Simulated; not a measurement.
The calculation used DFT PBE, scalar-relativistic, plane waves, PAW. Settings: cutoff 420 eV, Γ-centred meshes spaced at most about 0.3 Å⁻¹, and about 0.25 Å⁻¹ or finer for metals (2π included), Gaussian smearing. No spin polarisation.

These are static total energies at zero pressure.

Two relaxed structures of Lu2ZrO4:

A.

```
CELL_PARAMETERS angstrom
-2.26019 2.26019 4.59426
2.26019 -2.26019 4.59426
2.26019 2.26019 -4.59426
ATOMIC_POSITIONS crystal
Lu 0.25000 0.75000 0.50000
Lu 0.75000 0.25000 0.50000
Zr 0.00000 0.00000 0.00000
O 0.75456 0.75456 0.00000
O 0.24544 0.24544 0.00000
O 0.00000 0.50000 0.50000
O 0.50000 0.00000 0.50000
```

B.

```
CELL_PARAMETERS angstrom
5.84424 0.00000 0.00000
0.00000 9.78420 0.00000
0.00000 0.00000 3.30106
ATOMIC_POSITIONS crystal
Lu 0.48661 0.82188 0.50000
Lu 0.51340 0.17812 0.50000
Lu 0.01340 0.32188 0.50000
Lu 0.98660 0.67812 0.50000
Zr 0.50000 0.50000 0.00000
Zr 0.00000 0.00000 0.00000
O 0.69111 0.69402 0.00000
O 0.30889 0.30598 0.00000
O 0.34532 0.60060 0.50000
O 0.65468 0.39940 0.50000
O 0.19111 0.80598 0.00000
O 0.80889 0.19402 0.00000
O 0.84532 0.89940 0.50000
O 0.15468 0.10060 0.50000
```

Task: Which would you expect to be lower, and how large is the difference?

Result: B is lower, by 71 meV/atom. A has space group I4/mmm (No. 139), 13.4 Å³/atom and no gap on its mesh; B has space group Pbam (No. 55), 13.5 Å³/atom and no gap. In A, Lu is surrounded by 6 O at 2.26–2.30 Å, 4 Lu at 3.20 Å and 4 Zr at 3.22 Å; Zr has 6 O at 2.26 Å and 8 Lu at 3.22 Å; O on a site of symmetry 4mm has 1 Zr at 2.26 Å and 4 Lu at 2.26 Å; 1 more site not described. In B, around Lu lie 6 O at 2.23–2.39 Å, 5 Lu at 3.24–3.49 Å, 1 O at 3.35 Å, 6 Zr at 3.56–3.84 Å, 1 O at 3.82 Å and 4 O at 3.98–4.03 Å; Zr is surrounded by 6 O at 2.12–2.20 Å, 2 Zr at 3.30 Å, 2 O at 3.50 Å and 12 Lu at 3.56–3.84 Å; O on its first site is surrounded by 1 Zr at 2.20 Å, 4 Lu at 2.39 Å and 4 O at 2.75–2.76 Å; 1 more site not described. Both come from invented guesses. The lowest form computed isn't among them: it has space group P-3m1 (No. 164), 14.6 Å³/atom and lies 56 meV/atom below the best shown.

Cells relaxed within their symmetry can be saddle points. Some structure types and database cells were kept out of the candidates from the start, so a known form may be missing.
